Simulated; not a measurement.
## Ta started on a Si site in α-quartz SiO2, 72 atoms, charge 0

All numbers come from an electronic-structure code (PAW, plane waves, no spin–orbit coupling) at the single k point (¼, ¼, ¼) without its symmetry partners. The atoms were relaxed with PBEsol in a fixed cell; other functionals are single points on those atoms unless said otherwise. The valence top and gap of the host come from its small cell on a dense mesh, with the band extrema sought between the mesh points, lined up by the mean potential, PBEsol gap 5.72 eV, HSE06 gap 7.67 eV.

Cell: a = 9.902 Å, b = 9.902 Å, c = 10.886 Å, α = 90.00°, β = 90.00°, γ = 120.00°.

Nearest atoms after relaxation, from the placed atom (for vacancies from the middle of the vacant sites): O at 1.88 Å, O at 1.88 Å, O at 1.90 Å, O at 1.90 Å, Si at 3.22 Å, Si at 3.22 Å, Si at 3.32 Å, Si at 3.33 Å.

Chemical potentials μ are those of reference phases of the elements at zero temperature by the same functional (the usual solids, diamond for C, grey Sn, and the molecules H2, N2, O2, F2, Cl2, Br2 and S8).

```tsv
functional	E(defect) − E(host) − Σ nμ + q·E_VBM (eV)	monopole (eV)	alignment (eV)	formation energy at E_F = VBM (eV)	moment (μB)	wall time, shared host
PBEsol	3.00	0.00	0.00	3.00	1.0	2.9 min (relaxation)
```

Task: Estimate the formation energy and moment that HSE06 gives on these atoms.

Result: 2.88 eV at E_F = VBM, moment 1.0 μB.

HSE06 one-electron levels near the gap (the ten most localised at most), from the host's valence top:

```csv
level (eV),spin,filling,atoms sharing it,element of the atom with most weight
4.93,up,1.00,2.5,Ta
7.81,down,0.00,3.5,Ta
7.84,up,0.00,2.6,Ta
```

All elements are taken at their own reference at once; growth conditions shift these energies, within the limits that competing phases set.

One k point and a cell of this size can leave errors of several tenths of an eV in such numbers.
